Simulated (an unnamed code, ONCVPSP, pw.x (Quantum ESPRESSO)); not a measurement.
**Rb: does the ONCV potential hold in the solid?**

```json
{"Element": "Rb (Z = 37)", "Generator": "ONCVPSP 4.0.1.1 (patched build)", "Type": "optimised norm-conserving Vanderbilt (ONCV)", "Functional": "PBE", "Relativity": "scalar-relativistic", "Frozen core": "[Ar] 3d10", "Valence charge": "9", "Reference configuration": "4s2 4p6 5p1", "Partial waves": "4s: rc 2.25 bohr, ncon 4, nbas 7, qcut 5.2 1/bohr, 2 projectors, debl 3.8 Ha; 4p+5p: rc 3.00 bohr, ncon 4, nbas 8, qcut 3.8 1/bohr, 2 projectors; d scattering state at 0.03 Ha: rc 3.10 bohr, ncon 4, nbas 8, qcut 3.7 1/bohr, 2 projectors, debl 1 Ha", "Local potential": "polynomial inside 1.80 bohr (lpopt 5, dvloc0 0 Ha)", "Core correction": "Teter function, fcfact 4.75, rcfact 1.02"}
```

Atomic tests: cutoffs needed: 9.1 Ha and 11 Ha (the cutoffs (Ha) at which the residual kinetic energy of the hardest occupied pseudo-wave falls to 1 and 0.1 mHa per electron); ghost test: no bound ghost flagged; GHOST(+) flagged for s at 174.9 eV; largest excitation error: +3.4 meV (all-electron minus pseudo) for 4s2 4p6 5s1 5p0, out of 4 test configurations.

Crystal test: diamond Rb in pw.x 7.5, no spin, 8³ k-points, Fermi–Dirac smearing 0.01 Ry, cutoffs 50/200 Ry. The reference is all-electron LAPW (unnamed code) with the same functional, mesh and smearing; V0 and B0 come from Birch–Murnaghan fits to the pressures at five volumes. Errors are pseudo minus all-electron; Δ is the rms difference of the E(V) curves that follow from these fits, minima aligned, over ±6 % about the mean V0. Mesh and smearing are coarse, so the numbers serve the comparison and aren't converged zero-temperature values; the lattice is a test structure that the element need not adopt.

All-electron: a0 = 10.418 Å (V0 = 141.33 Å³/atom), B0 = 0.9 GPa.

How far does the potential miss the all-electron equation of state?

mean pressure error (GPa): -0.00; a0 (Å): 10.412; a0 error (%): -0.06; B0 error (%): +0.2; Δ (meV/atom): 0.1.

```
V (Å³/atom)  P all-electron (GPa)  P pseudo (GPa)
    134.625                  0.05            0.05
    138.168                  0.02            0.02
    141.711                 -0.00           -0.00
    145.254                 -0.02           -0.03
    148.797                 -0.04           -0.05
```

At the middle volume, how do free energy and pressure move when the wave cutoff is lowered (ecutrho kept at four times it)?

```csv
cutoff (Ry),shift of F (meV/atom),shift of P (GPa)
22,+11.1,-0.09
30,+1.4,-0.00
40,+0.8,-0.00
```

The run at the middle volume (29 k-points, 9 iterations) took about 3 min on one core of a shared host (Neoverse-N1, 64 threads, 124 GiB, load 56).
